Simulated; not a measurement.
RbH in the rocksalt structure, relaxed with r2SCAN. The symmetry is Fm-3m (No. 225, cubic); a = 6.004 Å in the conventional setting, 27.06 Å³ an atom. Around Rb lie 6 H at 3.00 Å; around H lie 6 Rb at 3.00 Å.

The axes x, y and z are those of this cell:
```
CELL_PARAMETERS angstrom
0.00000 3.00212 3.00212
3.00212 0.00000 3.00212
3.00212 3.00212 0.00000
ATOMIC_POSITIONS crystal
Rb 0.00000 0.00000 0.00000
H 0.50000 0.50000 0.50000
```

Unstrained: With PBE the gap is 2.911 eV and direct, at L. With r2SCAN the gap is 3.323 eV and direct, at L. HSE06 gives a direct gap of 3.907 eV at L. Meshes: PBE 8×8×8, r2SCAN 8×8×8, HSE06 6×6×6. Strains are changes of length per length. After each strain the atoms were relaxed again with r2SCAN within the symmetry that the strain leaves, so tilts or polar shifts that break it weren't tested; points keep the names that they have in the unstrained zone. No spin polarisation and no zero-point or thermal motion.

**Question.** Estimate what uniaxial +2.17 % along x, other directions held does to the gap.

**Answer.** PBE: the gap goes from 2.911 to 2.918 eV (+0.007 eV). r2SCAN: the gap goes from 3.323 to 3.330 eV (+0.007 eV). HSE06: the gap goes from 3.907 to 3.909 eV (+0.002 eV). The r2SCAN energy rises by 1.0 meV an atom.

**Question.** One strain changed the r2SCAN stress by xx -0.50, yy -0.50, zz -0.50, xy -0.24, xz -0.24, yz -0.24 GPa (compression positive) and the gap by -0.094 eV (PBE), -0.083 eV (r2SCAN), -0.106 eV (HSE06). Which kind of strain was it, and roughly how large?

**Answer.** Uniaxial +4.51 % along [111], other directions held. The pattern of the stress gives the kind; the size needs the stiffness, so it is an estimate.

**Question.** One strain changed the r2SCAN stress by xx +2.16, yy +2.16, zz +0.01 GPa (compression positive) and the gap by -0.073 eV (PBE), -0.075 eV (r2SCAN), -0.051 eV (HSE06). Which kind of strain was it, and roughly how large?

**Answer.** Epitaxial -5.15 % in the xy plane, free normal strain +1.57 %. The pattern of the stress gives the kind; the size needs the stiffness, so it is an estimate.

The meshes of the hybrids are coarse, so their gaps aren't converged to the digits shown.

Wall-clock times with 2 atoms in the input: PBE single point (4 runs), 1.8 to 3.6 s each; r2SCAN single point (4 runs), 4.3 to 7.6 s each; HSE06 single point (4 runs), 57 s to 1.7 min each. They ran on 2 to 4 threads (processor not recorded). Launch command of the longest: `dft run input.yaml --threads 4 --pin off --max-ram 3686MiB --backend cpu --events-out ev --progress --plain --runs-dir out`. Each time covers all that its run computed. The program was a development build.
